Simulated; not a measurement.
## The perfect armchair BP nanoribbon (N = 4, H edges)

Wanted: the relaxed geometry and the bands of the armchair BP nanoribbon (N = 4, H edges).

Method: DFT PBE, plane waves, PAW; relaxation of a wire's period, in the first sound run; inputs show where later runs differ.

Report form: the programs' logs are mostly left out.

### Step 1. The starting structure

The cell holds 12 atoms: 4 B, 4 P and 4 H. Cell: a = 14.223 Å, b = 7.000 Å, c = 5.580 Å, α = 90.0°, β = 90.0°, γ = 90.0°. Vacuum lies along a and b. The structure's axis is c.

### Step 2. The relaxed wire

Band widths follow the bond lengths, so the wire is relaxed first. The atoms and the third cell vector are free; the box across stays fixed as vacuum. A Fermi-Dirac smearing is set since the result may be a metal. The pressure printed is a third of the stress's trace over the whole box, vacuum included; only the stress along the axis is relaxed.

The input, input.yaml:

```yaml
crystal:
  lattice:
    - [14.223, 0.0, 0.0]
    - [0.0, 7.0, 0.0]
    - [0.0, 0.0, 5.58]
  atoms:
    - { symbol: B, position: [0.330107225, 0.5, 0.0] }
    - { symbol: B, position: [0.556614607, 0.5, 0.0] }
    - { symbol: P, position: [0.330107225, 0.5, 0.333333333] }
    - { symbol: P, position: [0.556614607, 0.5, 0.333333333] }
    - { symbol: H, position: [0.739890742, 0.5, 0.396953405] }
    - { symbol: H, position: [0.246080292, 0.5, 0.456989247] }
    - { symbol: B, position: [0.443360916, 0.5, 0.5] }
    - { symbol: B, position: [0.669868299, 0.5, 0.5] }
    - { symbol: P, position: [0.443360916, 0.5, 0.833333333] }
    - { symbol: P, position: [0.669868299, 0.5, 0.833333333] }
    - { symbol: H, position: [0.260084781, 0.5, 0.896953405] }
    - { symbol: H, position: [0.753895231, 0.5, 0.956989247] }
kpoints:
  mp_grid: { grid: [1, 1, 15] }
scf:
  occupations: { method: fermi_dirac, width: 0.05 }
hamiltonian:
  xc: pbe
relax:
  cell: { fix: [a, b, alpha, beta, gamma] }
  max_steps: 60
```

The run is started by

```
dft run input.yaml --threads 8 --pin off --max-ram 16384MiB --backend cpu --events-out ev --progress --plain --runs-dir out
```

Run time: 8.3 s. Hardware: 8 threads of AMD EPYC 9R14 (Zen 4), shared host; peak memory 1.1 GiB; 48 s of CPU time.

Relaxation path:

| step | energy less that of the first step (eV) | largest force component (eV/Å) | pressure (GPa) | volume (Å³) |
| --- | --- | --- | --- | --- |
| 1 | 0.0000 | 1.3782 | 0.07 | 555.55 |
| 2 | -0.1530 | 0.5713 | 0.01 | 558.58 |
| 3 | -0.1754 | 0.0272 | 0.08 | 557.85 |
| 4 | -0.1756 | 0.0058 | 0.09 | 557.75 |
| 5* | -0.1761 | 0.0058 | 0.09 | 557.75 |

Relaxation steps marked * repeat the geometry before them on a plane-wave basis chosen anew for their cell, so energy and pressure can jump there.

The run keeps the 4 symmetry operations that it works with, so distortions that break them were not tested.

```
cell as run  before  after  change
      c (Å)   5.580  5.602  +0.4 %
```

The atoms that moved most (Å, along periodic axes as changes of fractional coordinates times the final cell, across vacuum about the mean position):

```
atom      dx     dy      dz  length
 P10  -0.072  0.000  -0.044   0.085
  P3   0.072  0.000  -0.044   0.085
  H5   0.054  0.000   0.019   0.058
 H11  -0.054  0.000   0.019   0.058
  H6   0.048  0.000  -0.029   0.056
 H12  -0.048  0.000  -0.029   0.056
  B7   0.013  0.000   0.022   0.025
  B2  -0.013  0.000   0.022   0.025
```

This step gave:

```
cell length along the wire : 5.602 Å
```

The cell's length comes to 5.602 Å with spin left out.

### Step 3. The wire at its relaxed period

This step: DFT PBE, plane waves, PAW; channels and complex bands of a perfect wire.

At the relaxed period the Bloch states of the perfect wire are found at each energy: those that move forward count the open channels, and those that decay describe how a disturbance dies away inside the wire itself. An energy step of 0.035 eV is under the 0.039 eV that the program asks for its thermal average at 300 K.

The input, input.yaml:

```yaml
crystal:
  lattice:
    - [14.223, 0.0, 0.0]
    - [0.0, 7.0, 0.0]
    - [0.0, 0.0, 5.6020749463]
  atoms:
    - { symbol: B, position: [0.330135341, 0.5, 0.002112853] }
    - { symbol: B, position: [0.555727799, 0.5, 0.003940593] }
    - { symbol: P, position: [0.33519528, 0.5, 0.325408586] }
    - { symbol: P, position: [0.556922456, 0.5, 0.337010435] }
    - { symbol: H, position: [0.743712456, 0.5, 0.400336779] }
    - { symbol: H, position: [0.249478923, 0.5, 0.451800073] }
    - { symbol: B, position: [0.444247724, 0.5, 0.503940593] }
    - { symbol: B, position: [0.669840182, 0.5, 0.502112853] }
    - { symbol: P, position: [0.443053067, 0.5, 0.837010435] }
    - { symbol: P, position: [0.664780244, 0.5, 0.825408586] }
    - { symbol: H, position: [0.256263067, 0.5, 0.900336779] }
    - { symbol: H, position: [0.7504966, 0.5, 0.951800073] }
kpoints:
  mp_grid: { grid: [1, 1, 15] }
  band_path: { path: ["Γ", Z], npoints: 50 }
scf:
  occupations: { method: fermi_dirac, width: 0.05 }
hamiltonian:
  xc: pbe
output:
  transmission:
    e_range: [-2, 2]
    de: 0.035
    kmesh: [1, 1]
    reduced_basis: true
    leads: [[0, 0]]
  dos: { e_range: [-5, 4] }
  write_potential: true
  write_density: true
  volumetric_format: npy
  elf: true
```

Wall time 1.9 min (8 threads); peak memory 2.1 GiB; 11 min of CPU time.

This step gave:

* channels at the energy nearest the Fermi level, one spin: 0
* conductance of the lead as this run defines it: 9.01e-15 G₀
* slowest decay in the lead at the energy nearest the Fermi level: 0.1425 Å⁻¹
* band gap: 1.712 eV

The open channels of the lead, one spin by energy, zero at the Fermi level:

| energy (eV) | open channels of the lead, one spin |
| --- | --- |
| -2.000 | 2 |
| -1.790 | 2 |
| -1.615 | 2 |
| -1.405 | 2 |
| -1.195 | 2 |
| -0.985 | 2 |
| -0.810 | 0 |
| -0.600 | 0 |
| -0.390 | 0 |
| -0.215 | 0 |
| -0.005 | 0 |
| 0.205 | 0 |
| 0.415 | 0 |
| 0.590 | 0 |
| 0.800 | 0 |
| 1.010 | 1 |
| 1.185 | 2 |
| 1.395 | 2 |
| 1.605 | 2 |
| 1.815 | 2 |

The slowest values at each energy, most degenerate partners merged, listed up to 1.5 1/Å. Table of Im kz of the slowest decaying states by energy, zero at the Fermi level:

```csv
energy (eV),decay 1 (Å⁻¹),decay 2 (Å⁻¹),decay 3 (Å⁻¹),decay 4 (Å⁻¹)
-2.000,0.332,0.346,0.385,0.934
-1.790,0.346,0.354,0.408,0.899
-1.615,0.355,0.359,0.424,0.870
-1.405,0.364,0.365,0.439,0.833
-1.195,0.367,0.372,0.451,0.793
-0.985,0.368,0.378,0.460,0.751
-0.810,0.0854,0.108,0.369,0.381
-0.600,0.119,0.228,0.368,0.384
-0.390,0.136,0.301,0.367,0.385
-0.215,0.142,0.353,0.364,0.385
-0.005,0.143,0.360,0.384,0.443
0.205,0.135,0.355,0.382,0.426
0.415,0.120,0.349,0.378,0.402
0.590,0.0974,0.343,0.374,0.375
0.800,0.0437,0.329,0.334,0.368
1.010,0.130,0.323,0.347,0.361
1.185,0.313,0.354,0.383,0.447
1.395,0.300,0.344,0.404,0.437
1.605,0.284,0.332,0.416,0.425
1.815,0.266,0.319,0.412,0.423
```

The electronic bands at the labelled points (eV, zero at the Fermi level):

```csv
point,band 15,band 16,band 17,band 18,band 19,band 20,band 21,band 22
Γ,-2.88,-2.66,-0.98,-0.87,0.84,1.04,3.07,3.12
halfway,-3.25,-2.48,-1.91,-1.21,1.22,1.98,2.87,3.10
Z,-3.07,-3.07,-1.89,-1.89,1.84,1.84,2.89,2.89
```

Valence density in the ca plane at fractional y = 0.500, with atoms of B and P and H within 0.2 Å of it. It is the smooth field of the valence electrons, not physical close to the nuclei.

Ten even steps from '0' (0.0 e/Å³) to '9' (1.4 e/Å³), each cell a mean:
```
0000000000000000
0000000000000000
0000000000000000
0000000000000000
0000000000000000
3000025410000147
3100039853223478
2000024545663134
3101135655553355
5333446632112466
3566402421001244
5333346632112466
3101135644454355
2100124535664134
4222346642223466
4566313421001245
5555435520000256
4211247941001398
1000012320000122
0000000000000000
0000000000000000
0000000000000000
0000000000000000
0000000000000000
```
Columns run along c (5.6 Å), rows up along a (14.2 Å). Atoms in or near the plane, at fractional coordinates: B at (0.00, 0.33), B at (0.00, 0.56), P at (0.33, 0.34), P at (0.34, 0.56), H at (0.40, 0.74), H at (0.45, 0.25), B at (0.50, 0.44), B at (0.50, 0.67), P at (0.84, 0.44), P at (0.83, 0.66), H at (0.90, 0.26), H at (0.95, 0.75).

ELF in the ca plane at fractional y = 0.500, with atoms of B and P and H within 0.2 Å of it. It is the smooth field of the valence electrons, not physical close to the nuclei.

Ten even steps from '0' (0.00 × 1e-1) to '9' (9.99 × 1e-1), each cell a mean:
```
0000000000000000
0000000000000000
0000001100000000
4100057630000146
9500499972001699
9811799994113899
9611799985554799
5200266314882035
6312378645872257
5577447874234788
0498300442002452
5566458874334788
6311367635884257
5200256314983025
7544469975555799
1588202652013664
3588326763004786
9533489997118999
9400289997007999
6100048984003899
1000002420000354
0000000000000000
0000000000000000
0000000000000000
```
Columns run along c (5.6 Å), rows up along a (14.2 Å). Atoms in or near the plane, at fractional coordinates: B at (0.00, 0.33), B at (0.00, 0.56), P at (0.33, 0.34), P at (0.34, 0.56), H at (0.40, 0.74), H at (0.45, 0.25), B at (0.50, 0.44), B at (0.50, 0.67), P at (0.84, 0.44), P at (0.83, 0.66), H at (0.90, 0.26), H at (0.95, 0.75).

Electrostatic potential energy in the ca plane at fractional y = 0.500, with atoms of B and P and H within 0.2 Å of it. With pseudopotentials it is smooth inside the atoms' cores, unlike the true potential.

Ten even steps from '0' (-66 eV) to '9' (2 eV), each cell a mean:
```
9999999999999999
9999999999999999
9999999999999999
9999999999999999
9999999999999999
7999985799999974
8999985678987666
8999996203751015
8999987435862026
5787424689988776
0375000489999861
5787534789998876
8999987435873125
8999986213761004
8898656778986567
1475000589999972
2576212689999973
8999886479999846
9999998689999988
9999999999999999
9999999999999999
9999999999999999
9999999999999999
9999999999999999
```
Columns run along c (5.6 Å; values clipped at the 3rd and 97th percentile), rows up along a (14.2 Å). Atoms in or near the plane, at fractional coordinates: B at (0.00, 0.33), B at (0.00, 0.56), P at (0.33, 0.34), P at (0.34, 0.56), H at (0.40, 0.74), H at (0.45, 0.25), B at (0.50, 0.44), B at (0.50, 0.67), P at (0.84, 0.44), P at (0.83, 0.66), H at (0.90, 0.26), H at (0.95, 0.75).

By hand: a barrier of this wire, of length L, would pass T ∝ exp(−2κL) at this energy; with κ = 0.142 Å⁻¹ one decade takes ln 10 / (2κ) = 8.08 Å.

At the computed energy nearest the Fermi level there are 0 channels a spin, and the thermal average gives 9.0e-15 G₀; the gap is 1.71 eV.

### Step 4. Levels at the same atoms, level LDA, cutoff 420 eV

This step: DFT LDA, plane waves, PAW; bands of a perfect wire at the PBE geometry.

The atoms stay at the PBE geometry and the functional changes. At fixed atoms LDA and the gradient-corrected functionals usually give like bands; this run checks that. Against the first PBE run of this kind, the mesh along the wire has 11 points against 15.

Edit input.yaml of step 3 so:

```diff
@@ -19,3 +19,3 @@
 kpoints:
-  mp_grid: { grid: [1, 1, 15] }
+  mp_grid: { grid: [1, 1, 11] }
   band_path: { path: ["Γ", Z], npoints: 50 }
@@ -24,14 +24,2 @@
 hamiltonian:
-  xc: pbe
-output:
-  transmission:
-    e_range: [-2, 2]
-    de: 0.035
-    kmesh: [1, 1]
-    reduced_basis: true
-    leads: [[0, 0]]
-  dos: { e_range: [-5, 4] }
-  write_potential: true
-  write_density: true
-  volumetric_format: npy
-  elf: true
+  xc: lda
```

Wall time 7.3 s (8 threads); peak memory 1.4 GiB.

This step gave:

* band gap: 1.671 eV

The electronic bands at the labelled points (eV, zero at the Fermi level):

```
  point  band 15  band 16  band 17  band 18  band 19  band 20  band 21  band 22
      Γ    -2.85    -2.65    -0.95    -0.85     0.82     1.02     3.09     3.22
halfway    -3.18    -2.47    -1.89    -1.19     1.19     1.97     2.83     3.12
      Z    -3.06    -3.06    -1.88    -1.88     1.81     1.81     2.89     2.89
```

The gap is 1.67 eV, against 1.71 eV under PBE at the relaxed period.

### Step 5. Levels at the same atoms, level PBEsol, cutoff 420 eV

This step: DFT PBEsol, plane waves, PAW; bands of a perfect wire at the PBE geometry.

Edit input.yaml of step 4 so:

```diff
@@ -24,2 +24,2 @@
 hamiltonian:
-  xc: lda
+  xc: pbesol
```

Wall time 6 s (8 threads); peak memory 1.4 GiB; 44 s of CPU time.

The electronic bands at the labelled points (eV, zero at the Fermi level):

```
  point  band 15  band 16  band 17  band 18  band 19  band 20  band 21  band 22
      Γ    -2.84    -2.66    -0.97    -0.86     0.83     1.03     3.10     3.22
halfway    -3.19    -2.47    -1.90    -1.20     1.21     1.98     2.86     3.11
      Z    -3.07    -3.07    -1.89    -1.89     1.84     1.84     2.88     2.88
```

The gap is 1.69 eV, against 1.71 eV under PBE at the relaxed period.

### Step 6. Another level of theory, level r2SCAN, cutoff 500 eV

This step: DFT r2SCAN, plane waves, PAW; bands of a perfect wire at the PBE geometry.

The atoms stay at the PBE geometry and the functional changes. r2SCAN also reads the kinetic-energy density; it often gives larger moments and wider gaps than PBE, at a higher cost. Against the first PBE run of this kind, the cutoff is 500 eV against 420 and the mesh along the wire has 11 points against 15.

Edit input.yaml of step 5 so:

```diff
@@ -24,2 +24,2 @@
 hamiltonian:
-  xc: pbesol
+  xc: r2scan
```

The job ended after 12 s (8 threads; peak memory 2.4 GiB; 90 s of CPU time).

Electronic bands along the path, in eV, zero at the Fermi level:

```csv
point,band 15,band 16,band 17,band 18,band 19,band 20,band 21,band 22
Γ,-3.09,-2.86,-1.09,-0.97,0.94,1.17,3.44,3.63
halfway,-3.49,-2.66,-2.05,-1.33,1.37,2.15,3.13,3.40
Z,-3.29,-3.29,-2.05,-2.05,2.03,2.03,3.15,3.15
```

The gap is 1.91 eV, against 1.71 eV under PBE at the relaxed period.

### Step 7. Another level of theory, level HSE06, cutoff 420 eV

This step: DFT HSE06, plane waves, PAW; levels of a perfect wire at the PBE geometry.

The atoms stay at the PBE geometry and the functional changes. HSE06 mixes in a quarter of short-range exact exchange, which removes part of the self-interaction that closes gaps; it is dear, so the mesh is thinner and no path is run. Against the first PBE run of this kind, the mesh along the wire has 6 points against 15.

Edit input.yaml of step 6 so:

```diff
@@ -19,4 +19,3 @@
 kpoints:
-  mp_grid: { grid: [1, 1, 11] }
-  band_path: { path: ["Γ", Z], npoints: 50 }
+  mp_grid: { grid: [1, 1, 6] }
 scf:
@@ -24,2 +23,2 @@
 hamiltonian:
-  xc: r2scan
+  xc: hse06
```

Elapsed: 17 s, on 8 threads; peak memory 1.4 GiB; 1.9 min of CPU time.

The gap is 2.28 eV, against 1.71 eV under PBE at the relaxed period.

### Step 8. The series together

Times are for 8 threads of AMD EPYC 9R14 (Zen 4), shared host. Results by setting:

```csv
no.,level,band gap (eV),time,memory (GiB)
1,LDA,1.671,7.3 s,1.4
2,PBEsol,1.693,6 s,1.4
3,r2SCAN,1.915,12 s,2.4
4,HSE06,2.283,17 s,1.4
```

### Step 9. At a strained period, period over the relaxed period 1.06, k-mesh 1×1×11

This step: DFT PBE, plane waves, PAW; relaxation at a fixed period.

The period is set to 1.06 times the relaxed one and the atoms relax within it: strain changes bond lengths and angles, which shifts the bands against each other. Against the first PBE run of this kind, the mesh along the wire has 11 points against 15.

The cell differs from the one that the last finished run ended in (c 5.602 → 5.938 Å).

Edit input.yaml of step 7 so:

```diff
@@ -4,3 +4,3 @@
     - [0.0, 7.0, 0.0]
-    - [0.0, 0.0, 5.6020749463]
+    - [0.0, 0.0, 5.9381994431]
   atoms:
@@ -19,3 +19,4 @@
 kpoints:
-  mp_grid: { grid: [1, 1, 6] }
+  mp_grid: { grid: [1, 1, 11] }
+  band_path: { path: ["Γ", Z], npoints: 50 }
 scf:
@@ -23,2 +24,7 @@
 hamiltonian:
-  xc: hse06
+  xc: pbe
+relax:
+  max_steps: 40
+  f_tol: 0.02
+output:
+  stress: true
```

Run time: 9.6 s. Hardware: 8 threads; peak memory 1.5 GiB; 69 s of CPU time.

Step by step:

| step | energy less that of the first step (eV) | largest force component (eV/Å) |
| --- | --- | --- |
| 1 | 0.0000 | 0.7608 |
| 2 | -0.1769 | 0.4048 |
| 3 | -0.2168 | 0.0665 |
| 4 | -0.2172 | 0.0101 |

The run keeps the 4 symmetry operations that it works with, so distortions that break them were not tested.

The atoms that moved most (Å):

```
atom      dx     dy      dz  length
  H6   0.012  0.000  -0.166   0.166
 H12  -0.012  0.000  -0.166   0.166
 H11   0.031  0.000   0.156   0.159
  H5  -0.031  0.000   0.156   0.159
  B1   0.072  0.000   0.044   0.084
  B8  -0.072  0.000   0.044   0.084
 P10  -0.061  0.000  -0.033   0.070
  P3   0.061  0.000  -0.033   0.070
```

Final coordinates:

```xyz
12
Lattice="14.2230 0.0000 0.0000 0.0000 7.0000 0.0000 0.0000 0.0000 5.9382" Properties=species:S:1:pos:R:3
B     4.7672    3.5000    0.0568
B     7.8967    3.5000    0.0398
P     4.8290    3.5000    1.8993
P     7.9073    3.5000    1.9830
H    10.5466    3.5000    2.5335
H     3.5605    3.5000    2.5173
B     6.3260    3.5000    3.0089
B     9.4554    3.5000    3.0259
P     6.3153    3.5000    4.9521
P     9.3937    3.5000    4.8684
H     3.6760    3.5000    5.5026
H    10.6621    3.5000    5.4864
```

Numbers from this step:

| Property | Result |
| --- | --- |
| band gap | 1.528 eV |

The electronic bands at the labelled points (eV, zero at the Fermi level):

```
  point  band 15  band 16  band 17  band 18  band 19  band 20  band 21  band 22
      Γ    -2.82    -2.48    -1.22    -0.77     0.75     0.93     3.16     3.27
halfway    -3.06    -2.34    -1.95    -1.14     1.24     1.78     2.74     2.88
      Z    -3.01    -3.01    -1.78    -1.78     1.93     1.93     2.51     2.51
```

The gap is 1.53 eV, against 1.71 eV under PBE at the relaxed period.

[end of part 1 of 2]

[Logs are printed without paths, hosts, clocks, repeated set-up lines and the standing remarks that a program may print on its own settings, such as how far it seeks lower states.]

[Hosts, paths, dates, database ids (printed as entryN), source tags and the programs' standing remarks are cut or masked in the printed files.]
